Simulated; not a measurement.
**LaN: from a first guess to the relaxed zincblende type**

First guess:

```xyz
2
Lattice="0.0000 2.7774 2.7774 2.7774 0.0000 2.7774 2.7774 2.7774 0.0000" Properties=species:S:1:pos:R:3 pbc="T T T"
La    0.0000    0.0000    0.0000
N     1.3887    1.3887    1.3887
```

These are results of an electronic-structure code, DFT, PBE, PAW with the program's default frozen-core files, scalar-relativistic, not measurements.

Cell and atoms relax within the symmetry of the start on a 11×11×11 k mesh with 0.05 eV Fermi–Dirac smearing.

The start is built from a prototype, known or not as a phase of this compound; the cutoff is 420 eV.

Spin–orbit coupling is left out, though it moves levels of the heavy atoms by tenths of an eV or more.

(1) What is the pressure of the first guess?

(2) What does it relax to?

(3) How much energy does the relaxation release?

Results:

(1) 2.85 GPa.

(2) a = 5.613 Å, b = 5.613 Å, c = 5.613 Å, α = 90.00°, β = 90.00°, γ = 90.00° (conventional cell), 22.10 Å³ per atom:
```cif
data_structure
_symmetry_space_group_name_H-M 'F-43m'
_symmetry_Int_Tables_number 216
_cell_length_a 5.6129
_cell_length_b 5.6129
_cell_length_c 5.6129
_cell_angle_alpha 90.000
_cell_angle_beta 90.000
_cell_angle_gamma 90.000
_cell_volume 176.83
loop_
_atom_site_label
_atom_site_type_symbol
_atom_site_symmetry_multiplicity
_atom_site_Wyckoff_symbol
_atom_site_fract_x
_atom_site_fract_y
_atom_site_fract_z
_atom_site_occupancy
La1 La 4 a 0.00000 0.00000 0.00000 1
N1 N 4 d 0.25000 0.25000 0.75000 1
```

(3) 6 meV/atom.

The run behind this (2 atoms in its input) needed 19 s (wall time) on one thread (processor not recorded). The program was a development build.
